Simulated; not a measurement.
A free-standing Janus 1T monolayer of SnSSe was relaxed with 3 functionals in a plane-wave code, cell and atoms free, the symmetry of the start kept (meshes: PBE 12×12×1, r2SCAN 12×12×1, PBEsol 12×12×1). Spin-unpolarised throughout. Whether this structure exists isn't addressed.

The PBEsol result:
```
CELL_PARAMETERS angstrom
3.72475 0.00000 0.00000
-1.86237 3.22573 0.00000
0.00000 0.00000 29.87648
ATOMIC_POSITIONS crystal
Sn 0.00000 0.00000 0.30295
S 0.33333 0.66667 0.35160
Se 0.66667 0.33333 0.24917
```
The sheet repeats along a and b alone.

The sheet's in-plane cell has a = 3.725 Å, b = 3.725 Å (γ = 120.0°), and its outermost atoms lie 3.06 Å apart along the normal. Around Sn lie 3 S at 2.60 Å and 3 Se at 2.68 Å; around S lie 3 Sn at 2.60 Å; around Se lie 3 Sn at 2.68 Å.

**Question.** Order the functionals by the relaxed area, smallest first.
A. r2SCAN
B. PBEsol
C. PBE

**Answer.** B (4.01 Å²/atom), A (4.07 Å²/atom), C (4.14 Å²/atom).

**Question.** What lattice does r2SCAN give?

**Answer.** a = 3.754 Å; the area differs by +1.6 % from PBEsol's. Sn is surrounded by 3 S at 2.60 Å and 3 Se at 2.69 Å; S is surrounded by 3 Sn at 2.60 Å; Se is surrounded by 3 Sn at 2.69 Å.

**Question.** How does the cell change with PBE?

**Answer.** a = 3.785 Å; the area differs by +3.3 % from PBEsol's. Sn is surrounded by 3 S at 2.63 Å and 3 Se at 2.72 Å; S is surrounded by 3 Sn at 2.63 Å; Se is surrounded by 3 Sn at 2.72 Å.

**Question.** Held at the r2SCAN cell, what mean stress does PBE find, and does its sign point to its own minimum?

**Answer.** Yes. PBE +1.20 N/m, and its relaxed area is +1.7 % from r2SCAN's. Compression counts positive, so a positive stress asks for a larger cell.
